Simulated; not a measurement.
# What a trial cell of Ti2GeC relaxes into

Computed with an electronic-structure code, DFT PBEsol, scalar-relativistic, plane waves, PAW. Cutoff 420 eV, Γ-centred k mesh, Gaussian smearing, no spin polarisation in the final step.

Ti2GeC was placed on the sites of a reported CaFeO2 cell (P4/mmm, No. 123), with Ge in place of Ca, C in place of Fe, Ti in place of O, at a guessed volume.

```yaml
crystal:
  lattice:
    - [3.91069, 0.00000, 0.00000]
    - [0.00000, 3.91069, 0.00000]
    - [0.00000, 0.00000, 3.37149]
  atoms:
    - { symbol: Ti, position: [0.50000, 0.00000, 0.00000] }
    - { symbol: Ti, position: [0.00000, 0.50000, 0.00000] }
    - { symbol: Ge, position: [0.50000, 0.50000, 0.50000] }
    - { symbol: C, position: [0.00000, 0.00000, 0.00000] }
```

Cell and atoms relax at zero pressure; the relaxation can't lower the symmetry of the start. After a coarse first stage the cell is made exact in the group found at 0.06 Å.

The zero of energy is the elements' standard structures at the same level; no fitted shifts are applied.

What does it relax into?

It keeps P4/mmm (No. 123). Conventional cell: a = 4.102 Å, c = 3.547 Å. Around Ti lie 2 C at 2.05 Å; Ge is coordinated by 8 Ti at 2.71 Å; around C lie 4 Ti at 2.05 Å.

```
Ti Ge C
1.0
     4.10184    0.00000    0.00000
     0.00000    4.10184    0.00000
     0.00000    0.00000    3.54709
Ti Ge C
2 1 1
Cartesian
  2.0509 0.0000 0.0000
  0.0000 2.0509 0.0000
  2.0509 2.0509 1.7735
  0.0000 0.0000 0.0000
```

What are its volume, energy, density and gap?

The volume per atom is 14.92 Å³, the density is 5.02 g/cm³ and the energy over the elements is -0.20 eV/atom. The gap on the 12×12×14 mesh is 0 eV (a metal).

The final run used a 12×12×14 mesh on its 4-atom cell and 0.10 eV smearing. The k mesh leaves about 4 meV/atom of noise in metals. A structure relaxed within its symmetry needn't be a true minimum. The steps took roughly 90 core-seconds in all.

Cost: 3 runs of about 1.6 core-minutes in all, on Arm Neoverse V1 (shared hosts).